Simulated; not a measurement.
Computed with an electronic-structure code, DFT PBE, scalar-relativistic, plane waves, PAW. Settings: cutoff 420 eV, Γ-centred meshes spaced at most about 0.3 Å⁻¹, and about 0.25 Å⁻¹ or finer for metals (2π included), Gaussian smearing. No spin polarisation.

All energies are static (0 K, no zero-point motion).

Two relaxed structures of HfB2W3:

1.

```cif
data_structure
_symmetry_space_group_name_H-M 'P-4m2'
_symmetry_Int_Tables_number 115
_cell_length_a 3.9371
_cell_length_b 3.9371
_cell_length_c 5.5538
_cell_angle_alpha 90.000
_cell_angle_beta 90.000
_cell_angle_gamma 90.000
_cell_volume 86.09
loop_
_atom_site_label
_atom_site_type_symbol
_atom_site_symmetry_multiplicity
_atom_site_Wyckoff_symbol
_atom_site_fract_x
_atom_site_fract_y
_atom_site_fract_z
_atom_site_occupancy
Hf1 Hf 1 d 0.00000 0.00000 0.50000 1
B1 B 2 g 0.00000 0.50000 0.22874 1
W1 W 1 b 0.50000 0.50000 0.00000 1
W2 W 1 a 0.00000 0.00000 0.00000 1
W3 W 1 c 0.50000 0.50000 0.50000 1
```

2.

```cif
data_structure
_symmetry_space_group_name_H-M 'P6/mmm'
_symmetry_Int_Tables_number 191
_cell_length_a 5.4016
_cell_length_b 5.4016
_cell_length_c 3.3666
_cell_angle_alpha 90.000
_cell_angle_beta 90.000
_cell_angle_gamma 120.000
_cell_volume 85.07
loop_
_atom_site_label
_atom_site_type_symbol
_atom_site_symmetry_multiplicity
_atom_site_Wyckoff_symbol
_atom_site_fract_x
_atom_site_fract_y
_atom_site_fract_z
_atom_site_occupancy
Hf1 Hf 1 a 0.00000 0.00000 0.00000 1
B1 B 2 c 0.33333 0.66667 0.00000 1
W1 W 3 g 0.50000 0.00000 0.50000 1
```

Question: Which is lower in energy, and by how much?

Answer: Cell 2 is lower, by 0.31 eV/atom. Cell 1 has space group P-4m2 (No. 115), 14.3 Å³/atom and no gap on its mesh; cell 2 has space group P6/mmm (No. 191), 14.2 Å³/atom and no gap. Counting B atoms around Hf and W (those within 1.25 times the shortest such distance or 1.15 times the sum of covalent radii; the shortest distance is added where it is long for a bond), cell 1 has Hf 4, W 4 and cell 2 has Hf 6 from 3.1 Å, W 4. In cell 1, Hf is surrounded by 4 B at 2.48 Å and 6 W at 2.78 Å; B is surrounded by 6 W at 2.34–2.48 Å and 2 Hf at 2.48 Å; W on its first site has 4 B at 2.34 Å and 6 W at 2.78 Å; 2 more sites not described. In cell 2, Hf is surrounded by 6 B at 3.12 Å, 12 W at 3.18 Å and 2 Hf at 3.37 Å; around B lie 6 W at 2.29 Å, 3 Hf at 3.12 Å and 3 B at 3.12 Å; around W lie 4 B at 2.29 Å, 4 W at 2.70 Å, 4 Hf at 3.18 Å and 2 W at 3.37 Å. Both come from invented guesses.

These runs have no spin–orbit coupling, which can matter for Hf and W. Cells relaxed within their symmetry can be saddle points.
